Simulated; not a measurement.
Free-standing sheet of GdTeI, relaxed with PBE+D3(BJ):

```xyz
3
Lattice="4.2149 0.0000 0.0000 -2.1074 3.6502 0.0000 0.0000 0.0000 32.0000" Properties=species:S:1:pos:R:3 pbc="T T F"
Gd    0.0000    0.0000   16.1270
Te    0.0000    2.4335   17.8867
I     0.0000    2.4335   13.9863
```

All runs: unnamed code, plane waves and PAW. First level: PBE+D3(BJ), scalar-relativistic. Cutoff 420 eV; k points 9×9×1 on the computed 3-atom cell (Γ-centred); Gaussian smearing, width 0.02 eV; collinear spin with starting moments 7.6 0.0 0.0 μB. No periodic images along c.

- Band gap on the sampled k points: 1.12 eV
- Least direct gap: 1.12 eV (the gap is direct)
- Ionisation potential from the Kohn-Sham band edge: 6.23 eV (top face), 5.47 eV (bottom face)
- Electron affinity from the Kohn-Sham band edge: 5.11 eV (top face), 4.35 eV (bottom face)
- Moment: 7.00 μB per cell

Question: What does PBE+D3(BJ) with spin-orbit coupling give at the same atoms (9×9×1 mesh, 420 eV, moments along c)?

Answer: Band gap on the sampled k points 0.80 eV; least direct gap 0.80 eV (the gap is direct); ionisation potential from the Kohn-Sham band edge 6.04 eV (top face), 5.28 eV (bottom face); electron affinity from the Kohn-Sham band edge 5.23 eV (top face), 4.48 eV (bottom face).

The easy axis wasn't searched, and levels with spin-orbit coupling depend on the moments' direction.

Without a Hubbard U the f levels lie too near the Fermi level, so gaps, band edges and the localisation of f electrons are unreliable. The sheet is a generated trial structure of the 1H type, which may not exist.

Spin-orbit coupling narrows the gap by 0.32 eV: against the vacuum the valence top moves by +0.19 eV and the conduction bottom by -0.13 eV.

Wall time of the runs with 3 atoms in the input: PBE+D3(BJ) single point, 1.9 min; PBE+D3(BJ) single point with spin-orbit coupling, 4.5 min. They ran on 4 threads of Intel Xeon at 2.7 GHz. Launch command: `dft run input.yaml --threads 4 --pin off --max-ram 10240MiB --backend cpu --events-out ev --progress --plain --runs-dir out`. Each time covers all that its run computed. The hosts were shared with other jobs. The program was a development build.
